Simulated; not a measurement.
**Structure relaxation of Sc3Ag**

All numbers below come from DFT PBE, scalar-relativistic, plane waves, PAW. Cutoff 420 eV, Γ-centred k mesh, Gaussian smearing, no spin polarisation in the final step.

Sc3Ag was placed on the Cu3Au (L1_2) structure type (Pm-3m, No. 221), with Ag in place of Au, Sc in place of Cu, at a guessed volume.

```
CELL_PARAMETERS angstrom
4.23056 0.00000 0.00000
0.00000 4.23056 0.00000
0.00000 0.00000 4.23056
ATOMIC_POSITIONS crystal
Sc 0.00000 0.50000 0.50000
Sc 0.50000 0.00000 0.50000
Sc 0.50000 0.50000 0.00000
Ag 0.00000 0.00000 0.00000
```

Cell and atoms relax at zero pressure; the relaxation can't lower the symmetry of the start. After a coarse first stage the cell is made exact in the group found at 0.06 Å.

Energies over the elements count from the elements' standard structures at the same level, with no empirical corrections.

Problem. What does it relax into?

Solution. It keeps Pm-3m (No. 221). The result has the Cu3Au (L1_2) structure. Conventional cell: a = 4.449 Å. Sc has 4 Ag at 3.15 Å and 8 Sc at 3.15 Å; around Ag lie 12 Sc at 3.15 Å.

```
Sc Ag
1.0
     4.44912    0.00000    0.00000
     0.00000    4.44912    0.00000
     0.00000    0.00000    4.44912
Sc Ag
3 1
Cartesian
  0.0000 2.2246 2.2246
  2.2246 0.0000 2.2246
  2.2246 2.2246 0.0000
  0.0000 0.0000 0.0000
```

Problem. What are its volume, energy, density and gap?

Solution. The volume per atom is 22.02 Å³, the density is 4.58 g/cm³ and the energy over the elements is -0.04 eV/atom. The gap on the 10×10×10 mesh is 0 eV (a metal).

The final run used a 10×10×10 mesh on its 4-atom cell and 0.10 eV smearing. The k mesh leaves about 4 meV/atom of noise in metals. A later test with randomly moved atoms came back to it. The steps took about 40 core-seconds in all.

Cost: 5 runs of about 7.6 core-minutes in all, on Arm Neoverse V2 (shared hosts).